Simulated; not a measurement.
Charge transition levels of an O vacancy in wurtzite ZnO

Supercell of 95 atoms (a = 9.690 Å, b = 11.189 Å, c = 10.429 Å, α = 90.00°, β = 90.00°, γ = 90.00°), the Γ point alone, the program with PAW and plane waves, without spin–orbit coupling. Each charge state was relaxed with PBEsol; other functionals are single points on PBEsol atoms; where several starts ran, each row takes the lowest. The valence top and gap of the host come from its small cell on a dense mesh, with the band extrema sought between the mesh points, lined up by the mean potential. Energies hold the monopole and alignment terms (assumed dielectric constant 8.3) and put the Fermi level at the host's valence top.

PBEsol (host gap 0.70 eV):

```
charge  energy less that of q = +2 (eV)  moment (μB)  nearest atoms to the placed atom or the middle of the vacant sites (Å)
    +2                            0.000  0 (no spin)                                      Zn 2.43, Zn 2.43, Zn 2.44, Zn 2.47
     0                            0.407  0 (no spin)                                      Zn 1.82, Zn 1.83, Zn 1.86, Zn 1.86
```

**Question.** Where do the PBEsol transition levels lie? A level (q/q′) is [E(q′) − E(q)]/(q − q′).

**Answer.** Among the charges computed, from the valence top: (+2/0) at 0.20 eV, across charges that are missing here (it is a level only if those are never the lowest).

HSE06 (host gap 2.53 eV):

| charge | energy less that of q = +2 (eV) | moment (μB) | nearest atoms to the placed atom or the middle of the vacant sites (Å) |
| --- | --- | --- | --- |
| +2 | 0.000 | 0 (no spin) | Zn 2.43, Zn 2.43, Zn 2.44, Zn 2.47 |
| 0 | 2.911 | 0 (no spin) | Zn 1.82, Zn 1.83, Zn 1.86, Zn 1.86 |

**Question.** Where do the HSE06 transition levels lie? A level (q/q′) is [E(q′) − E(q)]/(q − q′).

**Answer.** Among the charges computed, from the valence top: (+2/0) at 1.46 eV, across charges that are missing here (it is a level only if those are never the lowest).

A level within a few tenths of an eV of an edge may be shallow, or near the edge only because that functional's gap is too small. A cell of this size at one k point can't place a shallow carrier.

Each state relaxed from few starts and may have missed a lower structure; the structure can change with the charge, also beyond the atoms listed.

The alignment term reaches 0.45 eV here, and the levels are uncertain by a good part of that.

In HSE06 the oxygen vacancy is a deep donor: its (+2/0) level at 1.46 eV lies near the middle of the gap, so with the Fermi level close to the conduction band the neutral vacancy is favoured over the doubly charged one and gives up no electrons. The geometry shows why the two states differ so much. In the neutral vacancy two electrons fill a symmetric combination of Zn 4s-derived dangling orbitals, whose bonding character draws the four Zn neighbours inwards to 1.82–1.86 Å. Emptying it leaves cations that repel one another and move out to 2.43–2.47 Å. This strong relaxation is also the textbook origin of the negative-U behaviour ascribed to this defect.

The much lower PBEsol level probably reflects in part a valence top placed too high by excessive Zn 3d–O 2p repulsion. Even the HSE06 gap is below experiment, likely because the standard share of exact exchange is too small for ZnO. How abundant the vacancies are doesn't follow from these energy differences.

Wall-clock times: PBEsol single point (4 runs, 2 to 96 atoms), 1.5 to 24 s each on 7 to 8 threads, plus one NVIDIA GB300 GPU for 3 of the runs; PBEsol relaxation (2 runs, 95 atoms), 49 s to 1.9 min each on 7 threads; HSE06 single point (6 runs, 2 to 96 atoms), 3.9 s to 14 min each on 7 to 8 threads, plus one NVIDIA GB300 GPU for 3 of the runs. They ran on 7 to 8 threads of Arm Neoverse V2 (where recorded), plus one NVIDIA GB300 GPU for 6 of the runs. Each time covers all that its run computed. Some machines were shared, so the times are rough. The program was a development build.
